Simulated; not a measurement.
## Be, A15: geometry optimisation

Computed with DFT, PBEsol, plane waves (420 eV) with PAW, scalar-relativistic. The PAW files were generated under PBE, with cores re-solved for the functional.

k-point mesh 6×6×6, Fermi-Dirac smearing 0.1 eV, no spin polarisation. Cell and atoms relax.

Starting structure:

```xyz
8
Lattice="4.0187 0.0000 0.0000 0.0000 4.0187 0.0000 0.0000 0.0000 4.0187" Properties=species:S:1:pos:R:3 pbc="T T T"
Be    0.0000    0.0000    0.0000
Be    2.0093    2.0093    2.0093
Be    1.0047    0.0000    2.0093
Be    3.0140    0.0000    2.0093
Be    2.0093    1.0047    0.0000
Be    2.0093    3.0140    0.0000
Be    0.0000    2.0093    1.0047
Be    0.0000    2.0093    3.0140
```

Problem. What cell does the relaxation end in?

Solution. Pm-3n with a = 4.000 Å; 8.00 Å³ per atom against 8.11 at the start (-1.4 %).

Problem. How much energy does the relaxation gain?

Solution. 0.6 meV per atom.

Path of the relaxation (the plane waves are chosen anew near the end, which can shift the energy a little):

```
step  E − E(final) (meV/atom)  V (Å³/atom)  P (GPa)  max force (eV/Å)
   0                     0.57        8.113    -1.60             0.000
   1                     0.10        8.048    -0.69             0.000
   2                    -0.01        7.999     0.01             0.000
   3                     0.00        7.999     0.01             0.000
```

Timing: the PBEsol relaxation behind this (8 atoms in its input) took 1.2 s on 4 threads of Arm Neoverse V2, with a peak memory of 0.34 GiB. Launch command: `dft run input.yaml --threads 4 --pin off --max-ram 8192MiB --backend cpu --events-out ev --progress --plain --runs-dir out`. The host was shared, and the program was a development build.
